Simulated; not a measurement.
Level of theory: DFT PBE, scalar-relativistic, plane waves, PAW. Settings: cutoff 420 eV, Γ-centred meshes spaced at most about 0.3 Å⁻¹ (2π included), Gaussian smearing. No spin polarisation.

All energies are static (0 K, no zero-point motion).

Two forms of Li4BrF3 were relaxed alike.

1.

```cif
data_structure
_symmetry_space_group_name_H-M 'Amm2'
_symmetry_Int_Tables_number 38
_cell_length_a 3.6607
_cell_length_b 6.9695
_cell_length_c 10.5096
_cell_angle_alpha 90.000
_cell_angle_beta 90.000
_cell_angle_gamma 90.000
_cell_volume 268.14
loop_
_atom_site_label
_atom_site_type_symbol
_atom_site_symmetry_multiplicity
_atom_site_Wyckoff_symbol
_atom_site_fract_x
_atom_site_fract_y
_atom_site_fract_z
_atom_site_occupancy
Li1 Li 2 b 0.50000 0.50000 0.79247 1
Li2 Li 2 b 0.50000 0.50000 0.27620 1
Li3 Li 4 d 0.00000 0.71243 0.15903 1
Br1 Br 2 a 0.00000 0.50000 0.95236 1
F1 F 2 a 0.00000 0.50000 0.27008 1
F2 F 4 e 0.50000 0.22222 0.19541 1
```

2.

```cif
data_structure
_symmetry_space_group_name_H-M 'Pmn2_1'
_symmetry_Int_Tables_number 31
_cell_length_a 6.7881
_cell_length_b 5.8707
_cell_length_c 5.3494
_cell_angle_alpha 90.000
_cell_angle_beta 90.000
_cell_angle_gamma 90.000
_cell_volume 213.18
loop_
_atom_site_label
_atom_site_type_symbol
_atom_site_symmetry_multiplicity
_atom_site_Wyckoff_symbol
_atom_site_fract_x
_atom_site_fract_y
_atom_site_fract_z
_atom_site_occupancy
Li1 Li 4 b 0.29240 0.63254 0.84649 1
Li2 Li 2 a 0.00000 0.25445 0.85003 1
Li3 Li 2 a 0.00000 0.85891 0.48146 1
Br1 Br 2 a 0.00000 0.84876 0.99586 1
F1 F 4 b 0.25071 0.65262 0.49791 1
F2 F 2 a 0.00000 0.21086 0.49885 1
```

Problem. Which would you expect to be lower, and how large is the difference?

Solution. Cell 2 is lower, by 52 meV/atom. Cell 1 has space group Amm2 (No. 38), 16.8 Å³/atom and a gap of 4.01 eV on its mesh; cell 2 has space group Pmn2_1 (No. 31), 13.3 Å³/atom and a gap of 5.78 eV. Counting Br or F atoms around Li (for each partner element, those within 1.25 times its shortest distance or 1.15 times the sum of covalent radii, where it is the nearest in units of that sum or under 1.3; a plus sign parts groups by distance over the sum of covalent radii; a slash parts the counts of unlike sites), cell 1 has Li 2+2/4 and cell 2 has Li 4/5. The denser one is the lower, and pressure would at first widen the difference. Both come from invented guesses.

Kohn–Sham gaps at this level usually fall short of measured ones. Cells relaxed within their symmetry can be saddle points.
